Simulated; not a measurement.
Crystal: TiAs.

```xyz
2
Lattice="3.5863 0.0000 0.0000 0.0000 3.5863 0.0000 0.0000 0.0000 2.8093" Properties=species:S:1:pos:R:3 pbc="T T T"
Ti    0.0000    0.0000    0.0000
As    1.7932    1.7932    0.0000
```

The cell was built by a generator and needn't be a form met in nature.

- Program: an electronic-structure code
- Task: relaxation of cell and atoms
- Functional: LDA
- Potentials or basis: built-in PAW
- Cutoff: 420 eV (not typed: the program's choice for these potentials)
- k mesh: 8 × 8 × 9
- Occupations: fermi-dirac, width 0.05 eV
- Spin: no spin polarisation
- Hubbard terms: Ti d U = 2 eV

At the start: volume 18.07 Å³/atom.

**Question.** How do energy, volume and symmetry change on relaxing?

**Answer.** It ends after 5 steps and the volume is 18.13 Å³/atom (+0.4 %); space group P4/mmm (No. 123, to 0.05 Å).

Step by step:
```
step  energy change (eV)  largest force (eV/Å)  volume (Å³)
   1              0.0000                0.0000        36.13
   2             -0.0047                0.0000        36.50
   3             -0.0058                0.0000        36.28
   4             -0.0058                0.0000        36.26
   5             -0.0059                0.0000        36.26
```

Final structure:
```cif
data_structure
_symmetry_space_group_name_H-M 'P 1'
_symmetry_Int_Tables_number 1
_cell_length_a 3.5691
_cell_length_b 3.5691
_cell_length_c 2.8469
_cell_angle_alpha 90.000
_cell_angle_beta 90.000
_cell_angle_gamma 90.000
_cell_volume 36.26
loop_
_atom_site_label
_atom_site_type_symbol
_atom_site_fract_x
_atom_site_fract_y
_atom_site_fract_z
_atom_site_occupancy
Ti1 Ti 0.00000 0.00000 0.00000 1
As1 As 0.50000 0.50000 0.00000 1
```

Caveat: the plane-wave basis is chosen anew once the cell has moved, so the energies of steps on either side of that aren't comparable; U without spin polarisation on a metal has little footing; the PAW data sets come from PBE, with cores solved anew for the run's functional, which leaves a small shift of forces and pressure; the U is typed as a test and isn't derived for this compound.

Cost: the LDA+U cell relaxation behind this (2 atoms in its input) took 18 s of wall time on 2 threads of Intel Xeon Platinum 8259CL (Skylake/Cascade Lake), with a peak memory of 0.44 GiB. Command: `dft run input.yaml --threads 2 --pin off --max-ram 5632MiB --backend cpu --events-out ev --progress --plain --runs-dir out`. The host was shared with other jobs. The program was a development build.
